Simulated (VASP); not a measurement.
Here is a VASP 6.6.1 calculation.

File INCAR:

```
  PREC = Accurate
  ENCUT = 520
  EDIFF = 1E-7
  ISMEAR = 0
  SIGMA = 0.03
  LREAL = False
  LASPH = True
  NELM = 120
  ALGO = Fast
  ISIF = 2
  LWAVE = False
  LCHARG = False
  LDIPOL = True
  IDIPOL = 3
  DIPOL = 0.5 0.5 0.513
  GGA = PE
  IBRION = 2
  NSW = 90
  EDIFFG = -0.01
  KPAR = 2
```

KPOINTS

```
regular mesh
0
Gamma
  6 6 1
```

The input POSCAR:

```
BaZrO3
1.0
    4.2349500000      0.0000000000      0.0000000000
    0.0000000000      4.2349500000      0.0000000000
    0.0000000000      0.0000000000     16.1174750000
Ba O Zr
1 3 1
Direct
    0.0000000000      0.0000000000      0.4343112100
    0.5000000000      0.5000000000      0.4343112100
    0.0000000000      0.5000000000      0.5656887900
    0.5000000000      0.0000000000      0.5656887900
    0.5000000000      0.5000000000      0.5656887900
```

Potentials or basis: VASP PAW PBE potentials, release 64 (Ba_sv, O, Zr_sv).

Launch:

```console
$ cat potpaw_PBE.64/Ba_sv/POTCAR potpaw_PBE.64/O/POTCAR potpaw_PBE.64/Zr_sv/POTCAR > POTCAR
$ mpirun -np 2 vasp_std > vasp.out
```

Question: What does it give for the band gap on the k mesh?

Answer: 2.79 eV, indirect (least direct gap 3.20 eV).

Question: Estimate the energy gained by relaxing.

Answer: 90.8 meV/atom.

Final structure:
```
Ba O Zr
1.0
     4.23495    0.00000    0.00000
     0.00000    4.23495    0.00000
     0.00000    0.00000   16.11747
Ba O Zr
1 3 1
Cartesian
  0.0000 0.0000 7.2674
  2.1175 2.1175 7.0229
  0.0000 2.1175 9.0453
  2.1175 0.0000 9.0453
  2.1175 2.1175 8.9714
```

Caveat: spin-orbit coupling is left out, which moves the levels of the heavy elements.

Run time: the PBE relaxation behind this (5 atoms in its input) took 6 min on 2 MPI ranks of Intel Xeon Platinum 8488C (Sapphire Rapids). The host was shared with other jobs.
